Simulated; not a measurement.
**Polymorphs of B₃Ru₅**

All numbers below come from DFT PBE, scalar-relativistic, plane waves, PAW. Settings: cutoff 420 eV, Γ-centred meshes spaced at most about 0.3 Å⁻¹, and about 0.25 Å⁻¹ or finer for metals (2π included), Gaussian smearing. No spin polarisation.

Energies over the elements count from the elements' standard structures at the same level, with no fitted energy shifts.

These are static total energies at zero pressure. Larger cells and other orderings weren't all tried, so the list isn't exhaustive.

Invented guesses were relaxed alike, and ends that match in structure were merged. ΔE counts from the first row. Coordination counts B atoms around Ru (those within 1.25 times the shortest such distance or 1.15 times the sum of covalent radii; a plus sign parts nearer from farther groups; the shortest distance is added where it is long for a bond; a slash parts the counts of unlike sites). The ends were matched against large subsets of the Crystallography Open Database and the Materials Project, so a missing match doesn't prove that a structure is unreported.

```csv
#,reached from,type and space group,atoms,Å³/atom,coordination,ΔE (meV/atom),gap on mesh (eV),in databases
1,a cell proposed by chemical analogy,P-6m2 (No. 187),8,11.1,Ru 2 from 3.5 Å/3/6,0,0.00,no match
2,a cell proposed by chemical analogy,P-6m2 (No. 187),8,11.2,Ru 3/6,91,0.00,no match
3,a cell proposed by chemical analogy,P6_3/mcm (No. 193),16,11.0,Ru 3+2/6,125,0.00,no match
```

The lowest: Space group P-6m2 (No. 187), hexagonal, a = 2.830 Å, c = 12.828 Å. Around B on a site of symmetry 3m lie 6 Ru at 2.14–2.20 Å; around B on a site of symmetry -6m2 lie 6 Ru at 2.17 Å; around Ru on a site of symmetry 3m lie 3 B at 2.14 Å and 9 Ru at 2.68–2.83 Å; around Ru on a second site of symmetry 3m lie 6 B at 2.17–2.20 Å; Ru on a site of symmetry -6m2 is surrounded by 12 Ru at 2.68–2.83 Å. Its energy over the elements is −0.20 eV/atom. It lies below the elements, which doesn't yet make it stable against other compounds or structures. An observed structure of this formula, if there is one, may be missing.

```cif
data_structure
_symmetry_space_group_name_H-M 'P-6m2'
_symmetry_Int_Tables_number 187
_cell_length_a 2.8302
_cell_length_b 2.8302
_cell_length_c 12.8283
_cell_angle_alpha 90.000
_cell_angle_beta 90.000
_cell_angle_gamma 120.000
_cell_volume 88.99
loop_
_atom_site_label
_atom_site_type_symbol
_atom_site_symmetry_multiplicity
_atom_site_Wyckoff_symbol
_atom_site_fract_x
_atom_site_fract_y
_atom_site_fract_z
_atom_site_occupancy
B1 B 2 g 0.00000 0.00000 0.72645 1
B2 B 1 b 0.00000 0.00000 0.50000 1
Ru1 Ru 2 i 0.66667 0.33333 0.83419 1
Ru2 Ru 2 i 0.66667 0.33333 0.38814 1
Ru3 Ru 1 a 0.00000 0.00000 0.00000 1
```

The second: Space group P-6m2 (No. 187), hexagonal, a = 2.809 Å, c = 13.107 Å. B on a site of symmetry -6m2 has 6 Ru at 2.17 Å; B on a site of symmetry 3m has 6 Ru at 2.15–2.19 Å; Ru on a site of symmetry 3m is surrounded by 3 B at 2.17 Å; around Ru on a site of symmetry -6m2 lie 6 B at 2.19 Å; 1 more site not described. Counting B atoms around Ru, the first has Ru 2 from 3.5 Å/3/6 and the second has Ru 3/6. Cells relaxed within their symmetry can be saddle points.

Space group P-6m2 (No. 187). a = 2.809 Å, b = 2.809 Å, c = 13.107 Å, α = 90.00°, β = 90.00°, γ = 120.00°
| atom | site | symmetry | x | y | z |
| --- | --- | --- | --- | --- | --- |
| B | 1b | -6m2 | 0.0000 | 0.0000 | 0.5000 |
| B | 2g | 3m. | 0.0000 | 0.0000 | 0.1119 |
| Ru | 2i | 3m. | 0.6667 | 0.3333 | 0.3904 |
| Ru | 1c | -6m2 | 0.3333 | 0.6667 | 0.0000 |
| Ru | 2h | 3m. | 0.3333 | 0.6667 | 0.7806 |

Some structure types and database cells were kept out of the candidates from the start, so a known form may be missing.
